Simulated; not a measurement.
# AgAu (P4/mmm): reference runs

Reference runs on AgAu: the cell as given.

Program: an electronic-structure code. These are calculated values, not measurements. Logs are shortened: lines on timing, memory, paths and dates and some standing lists are left out, and cuts for length are marked.

## Step 1: The cell of the first run

It takes space group P4/mmm (No. 123, tetragonal). The conventional cell has a = 3.057 Å, b = 3.057 Å, c = 4.295 Å, α = 90.00°, β = 90.00°, γ = 90.00°. Around Ag (site symmetry 4/mmm) lie 8 Au at 3.05 Å and 4 Ag at 3.06 Å. Au (site symmetry 4/mmm) is surrounded by 8 Ag at 3.05 Å and 4 Au at 3.06 Å.

The cell was built by a generator and needn't be a form met in nature.

## Step 2: Single point, PBE (as made, not relaxed: species swapped into the TiAg type (P4/mmm, No. 123))

File input.yaml:

```yaml
crystal:
  lattice:
    - [3.05738032, 0.0, 0.0]
    - [0.0, 3.05738032, 0.0]
    - [0.0, 0.0, 4.29529298]
  atoms:
    - { symbol: Ag, position: [0.0, 0.0, 0.0] }
    - { symbol: Au, position: [0.5, 0.5, 0.5] }
hamiltonian:
  xc: pbe
  pseudopotentials: { kind: paw }
kpoints:
  mp_grid: { grid: [9, 9, 6] }
scf:
  occupations: { method: fermi_dirac, width: 0.05 }
output:
  forces: true
  stress: true
  eigenvalues: true
```

Potentials or basis: built-in PAW.

Run with:

```console
dft run input.yaml --threads 2 --pin off --max-ram 5632MiB --backend cpu --events-out ev --progress --plain --runs-dir out
```

What it wrote:

```text
Warning: RAYON_NUM_THREADS=2 ignored (pool sized by the plan → 2); use --threads N
Engine: dft, aarch64-unknown-linux-gnu
Pseudopotentials: kind: paw
Pseudopotential: Ag, paw, valence charge 19, recommended cutoff 420 eV (normal), Ag.paw
Pseudopotential: Au, paw, valence charge 19, recommended cutoff 420 eV (normal), Au.paw
Functional definition: PBE
  parameter kappa = 0.804
  parameter beta = 0.06672455060314922
  exchange = pbe_x(kappa = kappa, mu = beta*pi^2/3)
  correlation = pbe_c(beta = beta)
Crystal: 2 atoms, lattice volume = 40.151 Å³
Basis set: ecut = 420 eV, 783 PW (Γ), exchange–correlation on 48×48×60 points (8 copies of the dense FFT grid, shifted against one another)
Bands: 23, of which v1, the nominal top of the filled ones, is band 19 counted from 1 (18 counted from 0)
Symmetry: 16 space group operations
Space group: P4/mmm (ITA 123), of the structure as read, at distance tolerance 3.4e-5 Å
k-points: 60 of 486
Non-local potential: Ag, projectors of the file, l = 0: 3, l = 1: 2, l = 2: 2, l = 3: 1
Non-local potential: Au, projectors of the file, l = 0: 3, l = 1: 2, l = 2: 2, l = 3: 1
PAW form: soft (Blöchl's): semilocal exchange-correlation on the pseudo side does not see the compensation charge
PAW one-centre angular grid: Ag, 590 points (default); XC on 64 Gauss nodes
PAW one-centre angular grid: Au, 590 points (default); XC on 64 Gauss nodes
Initial density: superposition of atomic densities (neutral atoms: chi_scale 0, normalization atom), corrected by the library's trained network
Initial wavefunctions: pseudopotential atomic-orbital guess
Functional: x = pbe(κ = 0.804, μ = 0.2195149727645171), c = pbe(β = 0.06672455060314922)
SCF iter   1: F=—  HF=-20739.860600 eV  |F-HF|=—  |Δ(HF+E_count)|=         —  Δρ=1.47e-3  dr2=7.36e-4  ethr=1.77e-3  ⟨swp⟩=5.2  Hψ=5253  notcnv=0
preconditioner: auto → Kerker (q_TF=auto, 2.703 Å⁻¹)  [metal: Δε(μ)=0.035 eV  Ē_g=9.813 eV  σ=0.050 eV  W_gap=0.17  n_scr=14 (ndim 8)  ℏωp=27.5 eV  f_vac=0.000  D(μ)=0.97/eV (n_scr^D=6)]
SCF iter   2: F=—  HF=-20739.861443 eV  |F-HF|=—  |Δ(HF+E_count)|=   8.43e-4  Δρ=7.93e-4  dr2=2.32e-4  ethr=1.94e-6  ⟨swp⟩=2.2  Hψ=2720  notcnv=0
SCF iter   3: F=—  HF=-20739.861481 eV  |F-HF|=—  |Δ(HF+E_count)|=   3.75e-5  Δρ=1.96e-4  dr2=3.83e-5  ethr=6.12e-7  ⟨swp⟩=2.6  Hψ=2028  notcnv=0
SCF iter   4: F=—  HF=-20739.861465 eV  |F-HF|=—  |Δ(HF+E_count)|=   1.59e-5  Δρ=8.12e-5  dr2=3.89e-6  ethr=1.01e-7  ⟨swp⟩=2.2  Hψ=1955  notcnv=0
SCF iter   5: F=—  HF=-20739.861464 eV  |F-HF|=—  |Δ(HF+E_count)|=   7.55e-7  Δρ=3.12e-5  dr2=4.87e-7  ethr=1.02e-8  ⟨swp⟩=2.3  Hψ=2152  notcnv=0
SCF iter   6: F=-20739.861464 eV  HF=-20739.861464 eV  |F-HF|=1.14e-8  |Δ(HF+E_count)|=   5.99e-8  Δρ=1.27e-5  dr2=6.90e-8  ethr=2.63e-10  ⟨swp⟩=5.1  Hψ=5508  notcnv=0
SCF 1 converged in 6 iterations: F = -20739.861464 eV  dr2 = 6.90e-8
SCF converged after 6 iterations
Free energy (F): -20739.861464 eV
Harris-Foulkes:  -20739.861464 eV  (|F-HF|=1.14e-8)
Internal energy: -20739.854298 eV  (E = F + TS)
E sigma→0 (E₀):  -20739.857881 eV
Entropy (-TS):   -0.007166 eV (-3.583 meV/atom)
Fermi energy:    15.194194 eV
--- Per-component energies (eV) ---
  E_band       = -564.393668
  E_kinetic    = 1128.441852
  E_local      = -4391.545783  (includes V_loc(G=0)·N_el)
  E_nonlocal   = 155.161410
  E_hartree    = 1912.394192
  E_xc         = -410.597350
  E_vxc        = -506.945034  (∫ρ·V_xc dr)
  E_paw        = -13609.403953  (= ΣΔE_a)
  E_vpaw       = -774.305018  (= ΣTr[D̂ρ^β])
  E_aug_tail   = 0.001715  (compensation charges beyond the density's cutoff)
  E_ewald      = -5524.306381
  E_smearing   = -0.007166  (= −TS)
  E_closure    = -0.000000  (closes the sum)
  Σ components = -20739.861464   (vs F -20739.861464, Δ=0.00e0)
--- Forces (eV/Å), atoms counted from 1 ---
  atom   1  Ag    -0.00000000    -0.00000000     0.00000000
  atom   2  Au    -0.00000000    -0.00000000     0.00000000
  max |Σ_I F_I| component: 1.29e-29 eV/Å
--- Stress (GPa, compression-positive) ---
       -9.857897       0.000000       0.000000
        0.000000      -9.857897       0.000000
        0.000000       0.000000      -8.746559
  P = ⅓ Tr σ = -9.4875 GPa (-94.875 kbar)
--- Band table (eV; the first three rows and the last of 60) ---
  k-point 0: bands = ["-89.7482", "-76.2717", "-41.1944", "-41.1600", "-41.1600", "-39.7404", "-39.7404", "-39.7400", "7.6725", "9.6803", "9.7996", "11.1045", "11.1045", "11.1512", "11.9172", "12.0903", "12.9645", "13.0706", "13.0706", "16.8805", "20.5264", "24.8259", "24.8259"]
  k-point 1: bands = ["-89.7482", "-76.2717", "-41.1942", "-41.1599", "-41.1599", "-39.7405", "-39.7405", "-39.7405", "7.9264", "9.7780", "9.8808", "11.0497", "11.1948", "11.1948", "11.9469", "11.9917", "12.9046", "12.9046", "12.9296", "15.2704", "22.5977", "25.3031", "25.3031"]
  k-point 2: bands = ["-89.7482", "-76.2717", "-41.1937", "-41.1598", "-41.1598", "-39.7415", "-39.7406", "-39.7406", "8.6044", "10.0023", "10.1084", "10.7818", "11.4444", "11.4444", "11.7790", "12.0133", "12.5107", "12.5107", "12.8524", "13.1480", "26.1445", "26.6146", "26.6146"]
  k-point 59: bands = ["-89.7452", "-76.2670", "-41.2100", "-41.2099", "-41.1846", "-39.7789", "-39.7788", "-39.7350", "10.3959", "10.4465", "10.7830", "10.8194", "10.9617", "10.9915", "11.8348", "12.3347", "12.4822", "13.3981", "18.1510", "19.6533", "20.6219", "20.9331", "21.3965"]
```

It took 1.5 s on 2 threads of Arm Neoverse V2, shared host; peak memory 0.34 GiB.

What came out:

| Property | Result |
| --- | --- |
| Free energy | -20739.8615 eV |
| Pressure | -9.5 GPa |
| Band gap on the k mesh | none (metal or under the smearing width) |
